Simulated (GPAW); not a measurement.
# RuN (F-43m) in GPAW: single point from a typed occupation with PBE+U

Aim: the single point from a typed occupation of RuN with PBE+U.

Program: GPAW 26.7.0. These are calculated values, not measurements. Logs are shortened: lines on timing, memory, paths and dates and some standing lists are left out, and cuts for length are marked. The log counts tension as positive stress, the text compression.

## 1. Starting point

It takes space group F-43m (No. 216, cubic). Conventional cell: a = 4.895 Å, b = 4.895 Å, c = 4.895 Å, α = 90.00°, β = 90.00°, γ = 90.00°. Ru (site symmetry -43m) has 4 N at 2.12 Å as nearest neighbours. N (site symmetry -43m) is surrounded by 4 Ru at 2.12 Å.

The cell comes from a database or a generator and needn't be the stable form of this composition.

## 2. Single point from a typed occupation, PBE+U, collinear spin, ferromagnetic start

File run.py:

```python
import numpy as np
from ase.io import read
from ase.units import Ha
from gpaw import PW
from gpaw.dft import DFT
from gpaw.hubbard import aoom

atoms = read('POSCAR')
atoms.set_initial_magnetic_moments([5.0, 0.0])

def hold(setup, l, U, n_smm):
    """Build the Hubbard potential of this atom from a typed occupation matrix."""
    free = setup.hubbard_u.calculate

    def calculate(setup, D_sii):
        energy, dH_sii = free(setup, D_sii)
        m = 2 * l + 1
        first = np.cumsum([0] + [2 * x + 1 for x in setup.l_j])
        blocks = [slice(first[j], first[j] + m) for j, x in enumerate(setup.l_j) if x == l]
        for s, n_mm in enumerate(n_smm):
            _, V_ii = aoom(D_sii[s], l, setup.l_j, setup.n_j, setup.N0_q)
            for i1 in blocks:
                for i2 in blocks:
                    V_ii[i1, i2] *= U / Ha / 2 * (np.eye(m) - 2 * np.array(n_mm))
            dH_sii[s] = V_ii
        return energy, dH_sii

    setup.hubbard_u.calculate = calculate
    return free

# occupation matrices [spin][m][m'] in real spherical harmonics, m = -l ... l
start = {
    0: [[[1.0, 0.0, 0.0, 0.0, 0.0],
         [0.0, 1.0, 0.0, 0.0, 0.0],
         [0.0, 0.0, 1.0, 0.0, 0.0],
         [0.0, 0.0, 0.0, 1.0, 0.0],
         [0.0, 0.0, 0.0, 0.0, 1.0]],
        [[0.0, 0.0, 0.0, 0.0, 0.0],
         [0.0, 0.0, 0.0, 0.0, 0.0],
         [0.0, 0.0, 0.0, 0.0, 0.0],
         [0.0, 0.0, 0.0, 0.0, 0.0],
         [0.0, 0.0, 0.0, 0.0, 0.0]]],
}

dft = DFT(atoms,
          mode=PW(600),
          xc='PBE',
          kpts={'size': (7, 7, 7), 'gamma': True},
          occupations={'name': 'methfessel-paxton', 'order': 0, 'width': 0.05},
          setups={0: ':d,8.0'},
          nbands=23,
          convergence={'density': 0.0001, 'energy': 1e-05},
          maxiter=120,
          symmetry={'point_group': False},
          converge=False,
          txt='gpaw.txt')
free = {a: hold(dft.setups[a], l, 8, start[a]) for a, l in {0: 2}.items()}
dft.converge(steps=13)
for a, calculate in free.items():
    dft.setups[a].hubbard_u.calculate = calculate
dft.converge()
print(f'Energy: {dft.calculate_energy():.6f} eV')
print('Forces (eV/A):')
print(dft.calculate_forces().round(4))
print('Stress (eV/A^3):', dft.calculate_stress().round(6))
print('Moments:', dft.magmoms()[1][:, 2].round(3))
dft.write_converged()
dft.write_gpw_file('gs.gpw')
for a, l in {0: 2}.items():
    setup = dft.setups[a]
    for s, D_ii in enumerate(dft.density.D_asii[a]):
        n_mm = aoom(D_ii, l, setup.l_j, setup.n_j, setup.N0_q)[0]
        print(f'atom {a} spin {s} trace {n_mm.trace():.4f} eigenvalues', *np.linalg.eigvalsh(n_mm).round(3))
        np.savetxt(f'occupation-{a}-{s}.dat', n_mm, fmt='%8.4f')
```

File POSCAR:

```
RuN
1.0
    0.0000000000      2.4474395000      2.4474395000
    2.4474395000      0.0000000000      2.4474395000
    2.4474395000      2.4474395000      0.0000000000
Ru N
1 1
Direct
    0.0000000000      0.0000000000      0.0000000000
    0.2500000000      0.2500000000      0.2500000000
```

Potentials or basis: GPAW PAW data sets (gpaw-data 1.2.1), pw.

Launch:

```bash
OMP_NUM_THREADS=1 python run.py
```

gpaw.txt:

```text
Diagonalizing LCAO Hamiltonian
Converting LCAO to pw mode

           N

       Ru

Atoms  # Å, Bohr magnetons
|   | symbol |        x |        y |        z |    initial magnetic moments |
|---|--------|----------|----------|----------|-----------------------------|
| 0 |     Ru | 0.000000 | 0.000000 | 0.000000 | ( 0.0000,  0.0000,  5.0000) |
| 1 |      N | 1.223720 | 1.223720 | 1.223720 | ( 0.0000,  0.0000,  0.0000) |

Unit cell  # Å
| periodic |        x |        y |        z |  lengths |    angles |
|----------|----------|----------|----------|----------|-----------|
|      yes | 0.000000 | 2.447440 | 2.447440 | 3.461202 | 60.000000 |
|      yes | 2.447440 | 0.000000 | 2.447440 | 3.461202 | 60.000000 |
|      yes | 2.447440 | 2.447440 | 0.000000 | 3.461202 | 60.000000 |

Number of symmetries: 1
Symmetry operations  # r_c * U_cc + t_c -> r_c
|   | kind |            matrix            |
|---|------|------------------------------|
| 0 |  E   |  1, 0, 0,  0, 1, 0,  0, 0, 1 |

BZ-sampling:
  Number of BZ points: 343
  Number of IBZ points: 172

  Monkhorst-Pack size: [7, 7, 7]
  Monkhorst-Pack shift: [0, 0, 0]

K-points  # in reciprocal-cell coordinates
|     |                                coordinates |     weight |
|-----|--------------------------------------------|------------|
|   0 | (  0.00000000,   0.00000000,   0.00000000) | 0.00291545 |
|   1 | (  0.00000000,   0.00000000,   0.14285714) | 0.00583090 |
|   2 | (  0.00000000,   0.00000000,   0.28571429) | 0.00583090 |
|   3 | (  0.00000000,   0.00000000,   0.42857143) | 0.00583090 |
|   4 | (  0.00000000,   0.14285714,  -0.42857143) | 0.00583090 |
|   5 | (  0.00000000,   0.14285714,  -0.28571429) | 0.00583090 |
|   6 | (  0.00000000,   0.14285714,  -0.14285714) | 0.00583090 |
|   7 | (  0.00000000,   0.14285714,   0.00000000) | 0.00583090 |
|   8 | (  0.00000000,   0.14285714,   0.14285714) | 0.00583090 |
|   9 | (  0.00000000,   0.14285714,   0.28571429) | 0.00583090 |
| ... |                                            |            |
| 171 | (  0.42857143,   0.42857143,   0.42857143) | 0.00583090 |

Plane wave coefficients: 990
Cutoff: 600.0 eV

Spin-components: 2 (collinear spins)
Bands:           23
Projectors:      11
Spin-degeneracy: 1
Datatype:        complex128

Parallelization:
  kpt:    1
  domain: 1
  band:   1

Density:
  Valence electrons: 21.0
  Components: 2
  Grid points: [20 20 20]
  Charge: 0.0  # |e|

Potential:
  Grid points: [20 20 20]

species:
  Ru:
    name:    Ruthenium
    Z:       44.0
    valence: 16
    core:    28
    charge:  0.0  # [|e|]
    Hubbard: {U: 8.0,  # eV
              l: 2,
              scale: True}
    compensation charges:
      type: gauss
      rc: 0.39  # [Å]
      lmax: 2
    cutoffs:
      filter: 2.16  # [Å]
      core: 1.30  # [Å]
    projectors
    | kind |    occ | energy [eV] | rcut [Å] |
    |------|--------|-------------|----------|
    |   4s |  2.000 |     -76.316 |    1.281 |
    |   5s |  1.000 |      -4.236 |    1.281 |
    |   4p |  6.000 |     -46.423 |    1.286 |
    |   5p |  0.000 |      -0.913 |    1.286 |
    |   4d |  7.000 |      -5.203 |    1.254 |
    |    d |        |      22.008 |    1.254 |

    Using partial waves for Ru as LCAO basis

  N:
    name:    Nitrogen
    Z:       7.0
    valence: 5
    core:    2
    charge:  0.0  # [|e|]
    compensation charges:
      type: gauss
      rc: 0.18  # [Å]
      lmax: 2
    cutoffs:
      filter: 1.11  # [Å]
      core: 0.96  # [Å]
    projectors
    | kind |    occ | energy [eV] | rcut [Å] |
    |------|--------|-------------|----------|
    |   2s |  2.000 |     -18.583 |    0.603 |
    |   2p |  3.000 |      -7.089 |    0.529 |
    |    s |        |       8.629 |    0.603 |
    |    p |        |      20.123 |    0.529 |
    |    d |        |       0.000 |    0.577 |

    Using partial waves for N as LCAO basis

Reference energy: -124726.846487  # eV

eigensolver:
  PPCG
  Converge bands: occupied
  niter=2

density mixing:
  MSR1-Mixer
  Pratt-step length: 0.05
  Maximum mixing coefficient: 0.75
  Old densities: 10
  SVD Regularization: 0.005
  Good broyden scale: 1.0
  Trust region scale: 1.0
  Backstep threshold: 4.0
  History deletion threshold: 6.0
  Fourier metric: weight=20.0, sigma=0.015

occupation numbers:
  Methfessel-Paxton:
    width: 0.0500  # eV
    order: 0

poisson solver:
  ecut: 4800.0  # eV

xc functional:
  name: PBE with 2 nearest neighbor stencil

convergence criteria:
- Maximum integral of absolute [dens]ity change: 0.0001 electrons / valence electron
- Maximum [total energy] change in last 3 cyles: 1e-05 eV / valence electron
- Maximum integral of absolute [eigenst]ate change: 4e-08 eV^2 / valence electron
maximum number of iterations: 120

SCF iterations
|iter     | |      energy | eigst |  dens |  magmom |
|---------|-|-------------|-------|-------|---------|
|iter:   1| |  -12.836399 | +0.45 |       |  +4.9020|
|iter:   2| |  -13.077012 | -2.11 | -0.67 |  +4.9060|
|iter:   3| |  -27.151122 | -0.69 | -0.69 |  +5.0690|
|iter:   4| |  -12.349025 | -0.51 | -0.30 |  +4.5487|
|iter:   5| |  -11.872830 | -1.60 | -0.96 |  +4.5019|
|iter:   6| |  -11.817456 | -2.91 | -1.41 |  +4.5804|
|iter:   7| |  -11.903727 | -2.86 | -1.58 |  +4.6539|
|iter:   8| |  -11.903278 | -4.39 | -2.08 |  +4.6436|
|iter:   9| |  -11.910794 | -4.84 | -2.47 |  +4.6364|
|iter:  10| |  -11.911816 | -6.22 | -3.07 |  +4.6339|
|iter:  11| |  -11.911952 | -6.48 | -3.33 |  +4.6307|
|iter:  12| |  -11.912209 | -7.86c| -4.09c|  +4.6305|
convergence criteria:
- Maximum integral of absolute [dens]ity change: 0.0001 electrons / valence electron
- Maximum [total energy] change in last 3 cyles: 1e-05 eV / valence electron
- Maximum integral of absolute [eigenst]ate change: 4e-08 eV^2 / valence electron
maximum number of iterations: 120

SCF iterations
|iter     | |      energy | eigst |  dens |  magmom |
|---------|-|-------------|-------|-------|---------|
|iter:   1| |  -11.912350 |-10.10c|       |  +4.6306|
|iter:   2| |  -12.064205 | -2.91 | -5.04c|  +4.6306|
|iter:   3| |  -12.064207 | -5.85 | -1.56 |  +4.6306|
|iter:   4| |  -12.063336 | -6.90 | -1.56 |  +4.6301|
|iter:   5| |  -12.064208 | -6.94 | -1.57 |  +4.6306|
|iter:   6| |  -12.064207 | -8.37c| -1.56 |  +4.6306|
|iter:   7| |  -12.063551 | -7.18 | -1.56 |  +4.6302|
|iter:   8| |  -12.064207 | -7.19 | -1.57 |  +4.6306|
|iter:   9| |  -12.064207 | -8.64c| -1.56 |  +4.6306|
|iter:  10| |  -12.063976 | -8.09c| -1.56 |  +4.6305|
[... 66 further cycles ...]
|iter:  77| |  -12.044854 | -3.99 | -1.81 |  +4.6105|
|iter:  78| |  -12.060763 | -4.18 | -1.67 |  +4.6210|
|iter:  79| |  -12.043398 | -3.51 | -1.59 |  +4.5790|
|iter:  80| |  -12.050079 | -3.41 | -1.80 |  +4.5195|
|iter:  81| |  -12.050378 | -3.42 | -2.24 |  +4.5728|
|iter:  82| |  -12.052100 | -3.49 | -1.79 |  +4.5167|
|iter:  83| |  -12.057790 | -3.69 | -2.18 |  +4.4729|
|iter:  84| |  -12.057924 | -5.18 | -2.98 |  +4.4725|
|iter:  85| |  -12.057937c| -6.21 | -3.42 |  +4.4754|
|iter:  86| |  -12.057937c| -7.96c| -4.21c|  +4.4754|
SCF steps: 86
Energy contributions relative to reference atoms: (reference = -124726.846487)

Energy contributions:
  Kinetic:          34.905354
  Coulomb:         -31.293416
  Zero:             -0.800066
  External:          0.000000
  Xc:              -14.869371
  Entropy:          -0.000878
  Spinorbit:         0.000000
  ----------------------------
  Free energy:     -12.058376
  Extrapolated:    -12.057937

Forces  # eV/Ang
|        x |        y |        z |
|----------|----------|----------|
| -0.00006 | -0.00006 | -0.00006 |  # Ru   0
|  0.00001 |  0.00001 |  0.00001 |  # N    1

Stress tensor  # eV/Ang^3
|         x |         y |         z |
|-----------|-----------|-----------|
| -0.071080 | -0.000007 | -0.000007 |
| -0.000007 | -0.071080 | -0.000007 |
| -0.000007 | -0.000007 | -0.071080 |

Total magnetic moment: (0.000000, 0.000000, 4.475385)

Local magnetic moments
|        x |        y |        z |
|----------|----------|----------|
| 0.000000 | 0.000000 | 4.068574 |  # Ru   0
| 0.000000 | 0.000000 | 0.139967 |  # N    1

Fermi level: 7.946
Eigenvalues  # (at kpt = [0.000, 0.000, 0.000])
| band index |      eig [eV] | occ [0-1] |      eig [eV] | occ [0-1] |
|------------|---------------|-----------|---------------|-----------|
|          0 |       -67.655 |     1.000 |       -64.531 |     1.000 |
|          1 |       -37.741 |     1.000 |       -34.418 |     1.000 |
|          2 |       -37.741 |     1.000 |       -34.418 |     1.000 |
|          3 |       -37.741 |     1.000 |       -34.418 |     1.000 |
|          4 |        -7.174 |     1.000 |        -6.691 |     1.000 |
|          5 |        -2.844 |     1.000 |         4.027 |     1.000 |
[... 9 lines left out ...]
|         15 |        20.124 |     0.000 |        21.246 |     0.000 |
|         16 |        20.124 |     0.000 |        21.246 |     0.000 |
|        ... |               |           |               |           |
|         22 |        27.730 |     0.000 |        31.107 |     0.000 |

No gap
No difference between direct/indirect transitions
Writing to gs.gpw (mode='')

  __  _  _
 | _ |_)|_||  |
 |__||  | ||/\| - 26.7.0

Input parameters:
  mode=PW(ecut=600.0),
  convergence={'density': 0.0001, 'energy': 1e-05},
  kpts=MonkhorstPack(size=(7, 7, 7), gamma=True),
  maxiter=120,
  nbands=23,
  occupations=Occupations(name='methfessel-paxton', order=0, width=0.05),
  setups={0: ':d,8.0'},
  symmetry=Symmetry(point_group=False),
  xc=XC(name='PBE')
# Writing to gs.gpw (mode='')
```

Wall time 14 min (1 thread of Intel Xeon at 2.70GHz, shared host); peak memory 0.31 GiB.

What came out:

```yaml
Free_energy: -12.0584 eV
Pressure: 11.4 GPa
Band_gap_on_the_k_mesh: none (metal or under the smearing width)
Net_moment: 4.48 μB per cell
Site_moments: Ru +4.07; N +0.14 μB
```

Levels at points of the mesh, in eV from the Fermi level:
Spin up:
| k point | band 9 | band 10 | band 11 | band 12 | band 13 | band 14 | band 15 | band 16 | band 17 | band 18 |
| --- | --- | --- | --- | --- | --- | --- | --- | --- | --- | --- |
| (0.00, 0.00, 0.00) | -9.59 | -9.59 | 0.27 | 0.89 | 0.89 | 0.89 | 12.18 | 12.18 | 12.18 | 16.17 |
Spin down:
| k point | band 5 | band 6 | band 7 | band 8 | band 9 | band 10 | band 11 | band 12 |
| --- | --- | --- | --- | --- | --- | --- | --- | --- |
| (0.00, 0.00, 0.00) | -14.64 | -3.92 | -3.92 | -3.92 | 0.95 | 3.07 | 3.07 | 5.45 |

Eigenvalues of the final occupation matrices:
```
   site  spin  trace               eigenvalues
atom 1      1   5.64  1.13 1.13 1.13 1.13 1.13
atom 1      2   0.85  0.05 0.05 0.25 0.25 0.25
```

Caveat: the cutoff is short for stress and forces, so pressures can be off by a GPa or more; the occupation matrix was held by a function in the script for the first cycles and then freed; the end state hangs on it. The state reached can hang on the start; a lower one may exist.
